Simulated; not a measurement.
## Energy ranking of PdPt₂Se₆ structures

Method: DFT PBE, scalar-relativistic, plane waves, PAW. All cells share a 420 eV cutoff and Γ-centred k meshes spaced at most about 0.3 Å⁻¹ (about 0.25 or finer for metals, 2π included). No spin polarisation.

Formation energies are uncorrected and refer to the elements' standard structures at the same level.

These are static total energies at zero pressure. The comparison covers the computed candidates alone. The k mesh leaves some 4 meV/atom of noise in the energy of each metallic cell. Weakly bound directions are ill-defined at this level, which has no dispersion term (P-3m1, R-3, P-31m), and this can change margins and order among such cells. Spin–orbit coupling, which can matter for Pt, is left out. Kohn–Sham gaps at this level usually fall short of measured ones. The reference form of Se is held partly by dispersion forces, which this level lacks.

Invented guesses were relaxed alike, and ends that match in structure were merged. ΔE counts from the first row. Coordination counts Se atoms around Pd and Pt (those within 1.25 times the shortest such distance or 1.15 times the sum of covalent radii, 1.27 where that leaves under three). The ends were matched against large subsets of the Crystallography Open Database and the Materials Project, so a missing match doesn't prove that a structure is unreported.

```json
{"#": "1", "reached from": "Pt/Pd ordered on a cell of PtSe2", "type and space group": "P-3m1 (No. 164)", "atoms": "9", "Å³/atom": "25.5", "coordination": "Pd 6, Pt 6", "ΔE (meV/atom)": "0", "gap on mesh (eV)": "0.42", "in databases": "no match"}
{"#": "2", "reached from": "Pd and Pt ordered on cadmium iodide sites", "type and space group": "R-3 (No. 148)", "atoms": "9", "Å³/atom": "25.4", "coordination": "Pd 6, Pt 6", "ΔE (meV/atom)": "1", "gap on mesh (eV)": "0.56", "in databases": "no match"}
{"#": "3", "reached from": "Pt/Pd ordered on a cell of PtSe2", "type and space group": "P-31m (No. 162)", "atoms": "9", "Å³/atom": "21.5", "coordination": "Pd 6, Pt 6", "ΔE (meV/atom)": "1", "gap on mesh (eV)": "0.00", "in databases": "no match"}
```

The first two are tied within the noise. The first: Space group P-3m1 (No. 164), trigonal, a = 3.750 Å, c = 18.866 Å. Pd has 6 Se at 2.53 Å; Pt is surrounded by 6 Se at 2.53 Å; Se on its first site is surrounded by 3 Pd at 2.53 Å; around Se on its second site lie 3 Pt at 2.53 Å; around Se on its third site lie 3 Pt at 2.53 Å. Its energy over the elements is −0.351 eV/atom. A negative formation energy is needed for stability but isn't enough: competing phases decide. An observed structure of this formula, if there is one, may be missing.

```yaml
crystal:
  lattice:
    - [3.75003, 0.00000, 0.00000]
    - [-1.87502, 3.24762, 0.00000]
    - [0.00000, 0.00000, 18.86590]
  atoms:
    - { symbol: Pd, position: [0.00000, 0.00000, 0.00000] }
    - { symbol: Pt, position: [0.00000, 0.00000, 0.32901] }
    - { symbol: Pt, position: [0.00000, 0.00000, 0.67099] }
    - { symbol: Se, position: [0.33333, 0.66667, 0.06907] }
    - { symbol: Se, position: [0.33333, 0.66667, 0.39836] }
    - { symbol: Se, position: [0.33333, 0.66667, 0.74028] }
    - { symbol: Se, position: [0.66667, 0.33333, 0.25972] }
    - { symbol: Se, position: [0.66667, 0.33333, 0.60164] }
    - { symbol: Se, position: [0.66667, 0.33333, 0.93093] }
```

The second: Space group R-3 (No. 148), trigonal, a = 6.494 Å, c = 18.746 Å. Around Pd lie 6 Se at 2.53 Å; Pt is surrounded by 6 Se at 2.53 Å; around Se lie 2 Pt at 2.53 Å and 1 Pd at 2.53 Å. Counting Se atoms around Pd and Pt, the first and the second both have Pd 6, Pt 6. Shaken at random and relaxed again, row 1 came back. Cells without such a test can be saddle points.
